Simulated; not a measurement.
Gd6O: from a guess to a relaxed structure

Computed with an electronic-structure code, DFT PBE, scalar-relativistic, plane waves, PAW. Cutoff 420 eV, Gaussian smearing, Γ-centred meshes. Cell and atoms relax first on a coarse mesh, the cell is then made exact in the group found at 0.06 to 0.08 Å, and last on a converged mesh; the steps can't lower the symmetry of their start. Collinear spin, starting moments Gd 7.0 (×6) μB.

This trial cell of Gd6O was written down by chemical analogy (P-3m1, No. 164). Its size is a guess.

```cif
data_structure
_symmetry_space_group_name_H-M 'P-3m1'
_symmetry_Int_Tables_number 164
_cell_length_a 3.4500
_cell_length_b 3.4500
_cell_length_c 16.1000
_cell_angle_alpha 90.000
_cell_angle_beta 90.000
_cell_angle_gamma 120.000
_cell_volume 165.96
loop_
_atom_site_label
_atom_site_type_symbol
_atom_site_symmetry_multiplicity
_atom_site_Wyckoff_symbol
_atom_site_fract_x
_atom_site_fract_y
_atom_site_fract_z
_atom_site_occupancy
Gd1 Gd 2 d 0.66667 0.33333 0.41670 1
Gd2 Gd 2 d 0.33333 0.66667 0.08330 1
Gd3 Gd 2 c 0.00000 0.00000 0.75000 1
O1 O 1 a 0.00000 0.00000 0.00000 1
```

Problem. What does it relax into?

Solution. The symmetry stays P-3m1 (No. 164). The volume per atom grows by 18.8 %, from 23.7 to 28.2 Å³. The shortest distance goes from 2.40 Å (Gd–O) to 2.47 Å (Gd–O). Conventional cell: a = 3.580 Å, c = 17.762 Å. Gd on its first site has 12 Gd at 3.56–3.63 Å; Gd on its second site has 3 O at 2.47 Å and 12 Gd at 3.40–3.75 Å; Gd on its third site is surrounded by 12 Gd at 3.56–3.75 Å; O has 6 Gd at 2.47 Å.

```cif
data_structure
_symmetry_space_group_name_H-M 'P 1'
_symmetry_Int_Tables_number 1
_cell_length_a 3.5796
_cell_length_b 3.5796
_cell_length_c 17.7620
_cell_angle_alpha 90.000
_cell_angle_beta 90.000
_cell_angle_gamma 120.000
_cell_volume 197.11
loop_
_atom_site_label
_atom_site_type_symbol
_atom_site_fract_x
_atom_site_fract_y
_atom_site_fract_z
_atom_site_occupancy
Gd1 Gd 0.66667 0.33333 0.41586 1
Gd2 Gd 0.33333 0.66667 0.58414 1
Gd3 Gd 0.33333 0.66667 0.07603 1
Gd4 Gd 0.66667 0.33333 0.92397 1
Gd5 Gd 0.00000 0.00000 0.74751 1
Gd6 Gd 0.00000 0.00000 0.25249 1
O1 O 0.00000 0.00000 0.00000 1
```

Problem. Is it a metal?

Solution.

| Property | Result |
| --- | --- |
| Gap on the 12×12×2 mesh of the 7-atom cell | 0 eV (a metal) |
| Net moment per atom | 6.25 μB |
| Moment by site | Gd 7.2 (×4), 6.8 (×2) μB |

The last run used collinear spin and Gaussian smearing of 0.10 eV. The 4f shell of Gd is treated without a Hubbard U, which places its levels poorly. Another magnetic order may lie lower. Symmetry constrained the relaxation, so the result can be a saddle point. Site moments count only spheres around the atoms; the net moment includes the space between them.

Time and hardware: of two of the runs behind this (PBE cell relaxation; inputs of 7 atoms), the shorter needed 63 s of wall time and the longer 4.5 min, on one thread of Intel Xeon Gold 6455B (Sapphire Rapids). Launch command: `dft run input.yaml --threads 1 --pin off --max-ram 2560MiB --backend cpu --events-out ev --progress --plain --runs-dir out`. The hosts were shared, and the program was a development build.
